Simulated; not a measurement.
# Li2ZrN2: a bulk modulus from differences

The cell was found from a structure generator's guess, not taken from experiment.

Level of theory: DFT PBE, scalar-relativistic, plane waves, PAW. Plane waves to 420 eV, a 12×12×6 mesh through Γ for the 5-atom cell and 0.02 eV Gaussian smearing; no spin polarisation.

```cif
data_structure
_symmetry_space_group_name_H-M 'P-3m1'
_symmetry_Int_Tables_number 164
_cell_length_a 3.2863
_cell_length_b 3.2863
_cell_length_c 5.4687
_cell_angle_alpha 90.000
_cell_angle_beta 90.000
_cell_angle_gamma 120.000
_cell_volume 51.15
loop_
_atom_site_label
_atom_site_type_symbol
_atom_site_symmetry_multiplicity
_atom_site_Wyckoff_symbol
_atom_site_fract_x
_atom_site_fract_y
_atom_site_fract_z
_atom_site_occupancy
Li1 Li 2 d 0.66667 0.33333 0.61794 1
Zr1 Zr 1 a 0.00000 0.00000 0.00000 1
N1 N 2 d 0.66667 0.33333 0.22259 1
```

The cell was set to several volumes, with shape and atoms relaxed at each where symmetry leaves them free. Pressure is positive in compression, and energies count from the lowest row.

| row | V (Å³/atom) | P (GPa) | ΔE (meV/atom) | gap on mesh (eV) |
| --- | --- | --- | --- | --- |
| 1 | 9.002 | 22.54 | 76.2 | 1.72 |
| 2 | 9.309 | ? | ? | ? |
| 3 | 9.616 | 9.30 | 16.6 | 1.72 |
| 4 | 9.923 | 4.17 | 3.9 | 1.72 |
| 5 | 10.230 | 0.00 | 0.0 | 1.71 |
| 6 | 10.537 | -3.42 | 3.4 | 1.71 |
| 7 | 10.844 | -5.94 | 12.5 | 1.70 |
| 8 | 11.253 | -7.56 | 30.2 | 1.69 |

**Question.** Find B = −V·ΔP/ΔV from rows 4 and 6 and from rows 1 and 3, and from the two its slope B′ and its value B0 at zero pressure.

**Answer.** Rows 4 and 6 give −(9.923 + 10.537)/2 × (-3.42 − (4.17))/(10.537 − 9.923) = 126.5 GPa at a mean pressure of 0.38 GPa. Rows 1 and 3 give −(9.002 + 9.616)/2 × (9.30 − (22.54))/(9.616 − 9.002) = 200.7 GPa at a mean pressure of 15.92 GPa. So B′ = (200.7 − 126.5)/(15.92 − (0.38)) = 4.77 and B0 = 126.5 − 4.77 × (0.38) = 124.7 GPa. A third-order Birch–Murnaghan fit to all the energies gives B0 = 120.2 GPa and B′ = 6.4.

**Question.** Estimate the pressure and energy of row 2.

**Answer.** From row 5, V0 = 10.230 × (1 + (0.00)/124.7) = 10.230 Å³/atom. Murnaghan's form P = (B0/B′)·[(V0/V)^B′ − 1] gives (124.7/4.77) × [(10.230/9.309)^4.77 − 1] = 14.86 GPa; the computed pressure is 15.36 GPa, so the estimate is off by -0.50 GPa. The work of compression from row 3, with the mean of the two pressures, gives ΔE = 16.6 + (14.86 + 9.30)/2 × (9.616 − 9.309)/160.2 × 1000 = 39.7 meV/atom (1 eV/Å³ = 160.2 GPa); the computed value is 40.1 meV/atom.

**Question.** Fit the gap against pressure through the other rows and estimate it at the computed pressure of row 2.

**Answer.** Over the 7 rows the mean pressure is 2.7271 GPa and the mean gap is 1.710 eV. The sums of products of deviations are S_xx = 664 and S_xy = 0.5707, so the slope is 0.5707/664 = 0.0008595 (r = 0.78, rms misfit 0.01 eV). At 15.36 GPa the line gives 1.710 + (0.0008595) × (15.36 − 2.7271) = 1.72 eV. The computed value is 1.72 eV, so the line is off by 0.00 eV, less than the largest miss among the fitted rows (0.01 eV). The rows follow a line poorly: the gap bends, or the lowest transition changes along the series.

Kohn–Sham gaps at this level usually fall short of measured ones. All volumes keep the k mesh of the relaxed cell. Symmetry constrained the relaxation, so the result can be a saddle point.

Wall time of the runs with 5 atoms in the input, where recorded: PBE cell relaxation, 55 s; PBE fixed-volume relaxation (7 runs), 45 to 91 s each. They ran on one thread of Intel Xeon at 2.5 GHz (Skylake/Cascade Lake). Launch command: `dft run input.yaml --threads 1 --pin off --max-ram 2560MiB --backend cpu --events-out ev --progress --plain --runs-dir out`. The times give a sense of scale, and aren't a controlled comparison. The hosts were shared, so the times are rough. The program was a development build.
